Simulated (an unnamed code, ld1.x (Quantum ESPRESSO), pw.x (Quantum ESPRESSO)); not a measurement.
**pw.x on bcc Si: one setting changed**

Potential: norm-conserving Troullier–Martins (Kleinman–Bylander form), ld1.x (Quantum ESPRESSO) 7.5, LDA (PW92); core [Ne], reference 3s2 3p2; waves: 3s (bound): rc 1.75 bohr; 3p (bound): rc 1.80 bohr; 3d channel at 0.1 Ry: rc 1.45 bohr; local part: the d channel; core correction: Bessel-smoothed model core inside 0.95 bohr.

The reference run (k-mesh 15³, cutoffs 50/200 Ry, Fermi–Dirac 0.01 Ry, mixing_beta 0.4, conv_thr 1e-9, no spin) gives -1.09 GPa at 14.087 Å³/atom, where all-electron LAPW gives 0.22 GPa. This run, with its own iteration cap, changes input_dft to sla+noc, a wrong or extreme entry chosen on purpose.

```
&control
  calculation='scf', prefix='x', pseudo_dir='./', outdir='./tmp', tstress=.true., disk_io='none'
/
&system
  ibrav=0, nat=1, ntyp=1, ecutwfc=50, ecutrho=200, nbnd=9,
  occupations='smearing', smearing='fd', degauss=0.01, input_dft='sla+noc'
/
&electrons
  conv_thr=1e-09, mixing_beta=0.4, electron_maxstep=70
/
ATOMIC_SPECIES
Si 1.0 Si.UPF
CELL_PARAMETERS angstrom
  -1.52143303 1.52143303 1.52143303
  1.52143303 -1.52143303 1.52143303
  1.52143303 1.52143303 -1.52143303
ATOMIC_POSITIONS crystal
Si 0.0000 0.0000 0.0000
K_POINTS automatic
15 15 15 0 0 0
```

```bash
pw.x < Si.scf.in > Si.scf.out
```

Q: How does the run end?

A: It converges in 6 iterations; the free energy moves by +17.13 eV/atom and the pressure by +8.17 GPa. The functional is no longer that of the file, so the result is not meaningful.

```
Exchange-correlation= SLA+NOC
     Message from routine setup:
     using ibrav=0 with symmetry is DISCOURAGED, use correct ibrav instead
     lattice parameter (alat)  =       4.9798  a.u.
     unit-cell volume          =      95.0638 (a.u.)^3
     number of electrons       =         4.00
     number of Kohn-Sham states=            9
     kinetic-energy cutoff     =      50.0000  Ry
     charge density cutoff     =     200.0000  Ry
     scf convergence threshold =      1.0E-09
     Exchange-correlation= SLA+NOC
     number of k points=   120  Fermi-Dirac smearing, width (Ry)=  0.0100
     iteration #  1     ecut=    50.00 Ry     beta= 0.40
     total energy              =     -18.01874063 Ry
     estimated scf accuracy    <       0.00484542 Ry
     iteration #  2     ecut=    50.00 Ry     beta= 0.40
     total energy              =     -18.01812968 Ry
     estimated scf accuracy    <       0.00130576 Ry
     iteration #  3     ecut=    50.00 Ry     beta= 0.40
     total energy              =     -18.01825829 Ry
     estimated scf accuracy    <       0.00000791 Ry
     iteration #  4     ecut=    50.00 Ry     beta= 0.40
     total energy              =     -18.01826050 Ry
     estimated scf accuracy    <       0.00000005 Ry
     iteration #  5     ecut=    50.00 Ry     beta= 0.40
     total energy              =     -18.01826051 Ry
     estimated scf accuracy    <          5.2E-09 Ry
     iteration #  6     ecut=    50.00 Ry     beta= 0.40
     the Fermi energy is    12.2440 ev
!    total energy              =     -18.01826052 Ry
     estimated scf accuracy    <          1.3E-10 Ry
     smearing contrib. (-TS)   =      -0.00183244 Ry
     The total energy is F=E-TS. E is the sum of the following terms:
     one-electron contribution =       4.89651182 Ry
     hartree contribution      =       0.02679657 Ry
     xc contribution           =     -12.81349689 Ry
     ewald contribution        =     -10.12623958 Ry
     convergence has been achieved in   6 iterations
          total   stress  (Ry/bohr**3)                   (kbar)     P=       70.87
     Message from routine punch:
     Nothing written, as per user request (disk_io='none')
```

The run took about 6.6 s on one core of a shared host (Neoverse-V1, 64 threads, 503 GiB, load 24).
